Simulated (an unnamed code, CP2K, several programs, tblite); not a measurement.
Energy against volume for an ordered 4-atom cell of B₂AsN on the zincblende lattice (P-4m2), at fixed shape and fractional coordinates, computed by several methods (PBE and r2SCAN, where shown, with plane waves in the unnamed code); the cell shown is that of r2SCAN. With free coordinates or axes held, a curve is too stiff, and on another method's shape its minimum isn't the method's own volume. The symmetry is P-4m2 (No. 115, tetragonal); a = 2.989 Å, c = 4.274 Å in the conventional setting, 9.54 Å³ an atom. N has 4 B at 1.72 Å; B has 2 N at 1.72 Å and 2 As at 1.97 Å; As has 4 B at 1.97 Å. Spin-unpolarised throughout. Whether this structure exists isn't addressed. Energies count from each curve's lowest point; fits are third-order Birch-Murnaghan.

Space group P-4m2 (No. 115). a = 2.989 Å, b = 2.989 Å, c = 4.274 Å, α = 90.00°, β = 90.00°, γ = 90.00°
```
atom  site  symmetry       x       y       z
   N    1a      -4m2  0.0000  0.0000  0.0000
   B    2g      2mm.  0.0000  0.5000  0.8014
  As    1c      -4m2  0.5000  0.5000  0.5000
```

r2SCAN, on the shape of its own relaxed cell:

| V (Å³/atom) | E (meV/atom) |
| --- | --- |
| 8.972 | 25.48 |
| 9.259 | 6.06 |
| 9.545 | 0.00 |
| 9.831 | 5.47 |
| 10.118 | 20.87 |

V₀ = 9.55 Å³ an atom and B₀ = 214 GPa.

PBE/DZVP (CP2K), on the shape of the cell shown:
```csv
V (Å³/atom),E (meV/atom)
8.400,138.88
8.972,38.58
9.545,0.00
10.118,7.30
10.690,48.88
```
V₀ = 9.72 Å³ an atom and B₀ = 198 GPa.

**Question.** GFN2-xTB (tblite), on the shape of the cell shown, as a cluster of 72 atoms at the zone centre, gives
```
V (Å³/atom)  E (meV/atom)
      8.400        209.56
      8.972         76.70
      9.545         12.72
     10.118          0.00
     10.690         23.82
```
What equilibrium volume and bulk modulus follow?

**Answer.** V₀ = 10.01 Å³ an atom and B₀ = 191 GPa.

PBE, on the shape of its own relaxed cell:

| V (Å³/atom) | E (meV/atom) |
| --- | --- |
| 9.066 | 24.30 |
| 9.355 | 5.75 |
| 9.645 | 0.00 |
| 9.934 | 5.20 |
| 10.223 | 19.88 |

V₀ = 9.64 Å³ an atom and B₀ = 202 GPa.

GFN1-xTB (tblite), on the shape of the cell shown, as a cluster of 72 atoms at the zone centre:
```tsv
V (Å³/atom)	E (meV/atom)
8.400	150.90
8.972	38.41
9.545	0.00
10.118	14.46
10.690	66.03
```
V₀ = 9.65 Å³ an atom and B₀ = 231 GPa.

Wall-clock times, where recorded: PBE single point in the unnamed code (5 runs, 4 atoms), 1.6 to 1.8 s each on 2 threads; r2SCAN single point in the unnamed code (5 runs, 4 atoms), 4.1 to 4.6 s each on 2 threads. They ran on Arm Neoverse V2. Each time covers all that its run computed. The hosts were shared, so the times are rough. The unnamed code was a development build.
